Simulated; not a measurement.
The calculation used DFT PBE, scalar-relativistic, plane waves, PAW. Settings: cutoff 420 eV, Γ-centred meshes spaced at most about 0.3 Å⁻¹, and about 0.25 Å⁻¹ or finer for metals (2π included), Gaussian smearing. No spin polarisation.

All energies are static (0 K, no zero-point motion).

Problem. Order these relaxed structures of Al3Bi2O by energy, lowest first, with the energy over the lowest of them.
A.

```
Al Bi O
1.0
     3.22125    0.00000    0.00000
     0.00000    5.47005    0.00000
     0.00000    0.00000    7.49721
Al Bi O
3 2 1
Direct
  0.00000 0.50000 0.15227
  0.00000 0.50000 0.81111
  0.50000 0.50000 0.43883
  0.50000 0.00000 0.00065
  0.00000 0.00000 0.41188
  0.50000 0.50000 0.68526
```

B.

```
Al Bi O
1.0
     3.06711    0.00000    0.00000
     0.00000    4.84915    0.00000
     0.00000    0.00000    9.29236
Al Bi O
3 2 1
Direct
  0.50000 0.50000 0.13709
  0.50000 0.50000 0.81572
  0.00000 0.50000 0.50085
  0.00000 0.00000 0.97110
  0.50000 0.00000 0.37626
  0.00000 0.50000 0.69899
```

Solution. A (0 meV/atom), B (21 meV/atom). Forms: A Pmm2; B Pmm2. Counting Al or Bi atoms around O (for each partner element, those within 1.25 times its shortest distance or 1.15 times the sum of covalent radii, where it is the nearest in units of that sum or under 1.3): A has O 3; B has O 3. Both come from invented guesses. The lowest form computed isn't among them: it has space group Amm2 (No. 38), 23.9 Å³/atom and lies 76 meV/atom below the best shown.

For metals, differences of a few meV/atom aren't resolved. These runs have no spin–orbit coupling, which can matter for Bi. Cells relaxed within their symmetry can be saddle points. Some candidate types were left out of the draw beforehand, so a known form may be missing.
